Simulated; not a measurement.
Computed with DFT PBE, scalar-relativistic, plane waves, PAW. All cells share a 420 eV cutoff and Γ-centred k meshes spaced at most about 0.3 Å⁻¹ (about 0.25 or finer for metals, 2π included). Spin is collinear in cells that carry moments; the others ran without spin or lost their moments.

Temperature and zero-point effects are left out.

Problem. Which of these relaxed structures of ZrMn2N2 is the lowest in energy?
A.
(opposed moments near 1.1 μB)
```xyz
10
Lattice="3.0097 0.0000 0.0000 -1.5049 2.6065 0.0000 0.0000 0.0000 13.4013" Properties=species:S:1:pos:R:3 pbc="T T T"
Zr    0.0000    0.0000   10.0510
Zr    0.0000    0.0000    3.3503
Mn    0.0000    1.7377    7.7070
Mn    1.5049    0.8688    5.6944
Mn    0.0000    1.7377    1.0063
Mn    1.5049    0.8688   12.3950
N     0.0000    1.7377   11.5043
N     1.5049    0.8688    1.8970
N     0.0000    1.7377    4.8036
N     1.5049    0.8688    8.5977
```

B.
(no moments)
```xyz
5
Lattice="4.2507 0.0000 0.0000 -2.1253 3.6812 0.0000 0.0000 0.0000 3.5361" Properties=species:S:1:pos:R:3 pbc="T T T"
Zr    0.0000    0.0000    1.7680
Mn    0.0000    2.4541    0.0000
Mn    2.1253    1.2271    0.0000
N     0.0000    2.4541    1.7680
N     2.1253    1.2271    1.7680
```

C.
(no moments)
```xyz
5
Lattice="3.0158 0.0000 0.0000 -1.5079 2.6117 0.0000 0.0000 0.0000 6.6150" Properties=species:S:1:pos:R:3 pbc="T T T"
Zr    0.0000    0.0000    0.0000
Mn    0.0000    1.7412    4.3132
Mn    1.5079    0.8706    2.3018
N     0.0000    1.7412    1.4727
N     1.5079    0.8706    5.1423
```

Solution. A. The next of these, C, lies 56 meV/atom higher. Forms: A P-3m1; C P-3m1; B P6/mmm. Counting N atoms around Mn and Zr (those within 1.25 times the shortest such distance or 1.15 times the sum of covalent radii, 1.27 where that leaves under three): A has Zr 6, Mn 3; C has Zr 6, Mn 3; B has Zr 6, Mn 2. All come from invented guesses. The lowest form computed isn't among them: it has space group Immm (No. 71), 11.5 Å³/atom and lies 26 meV/atom below the best shown.

A magnetic state wasn't ruled out in cells without spin, among them P6/mmm. Another magnetic order may lie lower. Cells relaxed within their symmetry can be saddle points. Some candidate types were left out of the draw beforehand, so a known form may be missing.
